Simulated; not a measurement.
A calculation with the unnamed code. Plane-wave DFT: an element X is put into a periodic supercell of the crystal below and the atoms relax. X is one of the candidates, and is told by the neutral defect's formation energy over the elements (uncorrected), its moments where the run had spin, and its relaxed neighbours, eight at most.

```
cell
1.0
     0.0000    2.4791    2.4791
     2.4791    0.0000    2.4791
     2.4791    2.4791    0.0000
Lu H
1 2
Direct
  0.0000 0.0000 0.0000
  0.2500 0.2500 0.2500
  0.7500 0.7500 0.7500
```

| quantity | value |
| --- | --- |
| host atoms in supercell | 24 |
| functional | PBEsol |
| wave cutoff | 420 eV |
| k mesh | 4, 4, 4 |
| k shift | 0, 0, 0 mesh steps |
| gaussian smearing | 0.05 eV |
| start displacement | 0.05 angstrom |
| electrons started on | no chosen atoms |
| candidate elements | Li, N, Al, Ca, Sc, Ti |
| found formation energy | 1.726 eV |
| found largest move from host sites | 0.115 angstrom |

| supercell vector | supercell times a (host cell vectors) | supercell times b (host cell vectors) | supercell times c (host cell vectors) |
| --- | --- | --- | --- |
| A | 0 | -2 | 2 |
| B | 0 | 0 | 2 |
| C | -2 | 0 | 2 |

```json
{"change element": "X", "change kind": "interstitial", "change place a (host cell vectors)": "-1.5", "change place b (host cell vectors)": "-1.5", "change place c (host cell vectors)": "4.5"}
```

| found neighbour element | found neighbour distance (angstrom) |
| --- | --- |
| H | 2.032 |
| H | 2.032 |
| H | 2.039 |
| H | 2.039 |
| H | 2.04 |
| H | 2.041 |
| H | 2.046 |
| H | 2.049 |

**Question.** Which element is X?

**Answer.** Li.

Caveats: one random start near the defect, so other minima are possible; the supercell is small.

Wall-clock times: PBEsol cell relaxation (3 atoms), 2.5 s; PBEsol single point (24 atoms), 4 s; PBEsol relaxation (25 atoms), 99 s. They ran on 8 threads of AMD EPYC 7R43 (Zen 3). Launch command: `dft run input.yaml --threads 8 --pin off --max-ram 14336MiB --backend cpu --events-out ev --progress --plain --runs-dir out`. This isn't a like-for-like benchmark. The machines were shared, so the times are rough. The program was a development build.
